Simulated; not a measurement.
Below is a relaxed structure of In2GaAs3. The cell was found from a structure generator's guess, not taken from experiment.

Method: DFT PBE, scalar-relativistic, plane waves, PAW. Cutoff 420 eV, Γ-centred mesh, Gaussian smearing, no spin polarisation.

```
CELL_PARAMETERS angstrom
4.27281 0.00000 0.00000
-2.13641 3.70036 0.00000
0.00000 0.00000 10.49223
ATOMIC_POSITIONS crystal
In 0.00000 0.00000 0.99467
In 0.66667 0.33333 0.33971
Ga 0.33333 0.66667 0.66727
As 0.33333 0.66667 0.90437
As 0.66667 0.33333 0.59514
As 0.00000 0.00000 0.24883
```

Formation energies are uncorrected and refer to the elements' standard structures at the same level.

Question: What space group does it have?

Answer: P3m1 (No. 156), with In and Ga ordered on zinc blende sites. Conventional cell: a = 4.273 Å, c = 10.492 Å. Around In on its first site lie 4 As at 2.64–2.67 Å; In on its second site has 4 As at 2.64–2.68 Å; Ga has 4 As at 2.49–2.58 Å; As on its first site is surrounded by 1 Ga at 2.49 Å and 3 In at 2.64 Å; 2 more sites not described.

Question: How far does it lie from the elements in energy?

Answer: −0.26 eV/atom. It lies below the elements, which doesn't yet make it stable against other compounds or structures.

Question: Is it a metal?

Answer: There is no gap on the 12×12×4 mesh, but valence and conduction bands meet within 0.015 eV, so at this level it has a zero gap rather than a metal's Fermi surface.

The last run used a 12×12×4 mesh (in the run's order of axes) for its 6-atom cell and Gaussian smearing of 0.10 eV. The zero gap may come from the functional, which often closes small gaps. The reference form of As is held partly by dispersion forces, which this level lacks. Symmetry constrained the relaxation, so the result can be a saddle point.

Wall-clock times with 6 atoms in the input, where recorded: PBE single point, 16 s; PBE cell relaxation (2 runs), 1.7 to 6.8 min each. They ran on one thread of Intel Xeon at 2.5 GHz (Skylake/Cascade Lake). Launch command: `dft run input.yaml --threads 1 --pin off --max-ram 2560MiB --backend cpu --events-out ev --progress --plain --runs-dir out`. The times give a sense of scale, and aren't a controlled comparison. The hosts were shared, and the program was a development build.
